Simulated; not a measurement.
## Notes on TiCuHg2

```xyz
8
Lattice="-3.0325 -0.0014 3.0044 3.0325 0.0062 3.0044 0.0076 6.0496 0.0049" Properties=species:S:1:pos:R:3 pbc="T T T"
Cu    2.8869    3.0119    3.1412
Cu   -0.0147    0.1576    2.9942
Ti   -1.4699    4.5131    4.2601
Hg    1.5242    1.6034    4.4894
Hg   -2.8546    5.9713    2.8892
Hg    0.0441    2.9814    2.9141
Hg    1.4204    1.6259    1.4703
Ti   -1.3772    4.5893    1.5324
```

Level: r2SCAN, no spin polarisation; 500 eV; 4×4×3 (shifted by 0, 0.5, 0 steps) mesh; fermi-dirac occupations (width 0.1 eV); the program, fixed geometry.

- At the Fermi level: It is a metal, with about 4.8 states/eV a cell as the mean within 0.25 eV of the Fermi level, mostly Ti d (72 %).
- Formation energy: 0.88 eV an atom against the elements' usual phases (free molecules for gases, crystals otherwise, with no correction for O₂ or N₂), so at this geometry it isn't bound against them. Relaxing would lower it.
- Forces: The largest is on Hg6: 5.08 eV/Å, components (0.12, 4.35, 2.61). It makes 141° with the line to a nearest neighbour, Hg7 at 2.41 Å, pointing away from it.
- Contacts: Cu–Hg at 2.38 Å: least valence density 0.52 e/Å³ and ELF 0.23 there. Hg–Hg at 2.41 Å: least valence density 0.68 e/Å³ and ELF 0.24 there. Ti–Hg at 2.43 Å: least valence density 0.46 e/Å³ and ELF 0.18 there. These are pseudo-fields; inside the PAW spheres they differ from the all-electron ones.

Origin: a cell with a point defect, so it need not be a known compound. Caveats: the k mesh is coarse if the cell is a metal; atoms or cell far from equilibrium.

The run behind this (8 atoms in its input) took 64 s (wall time) on 2 threads (processor not recorded). Command: `dft run input.yaml --threads 2 --pin off --max-ram 2560MiB --backend cpu --events-out ev --progress --plain --runs-dir out`. The program was a development build.
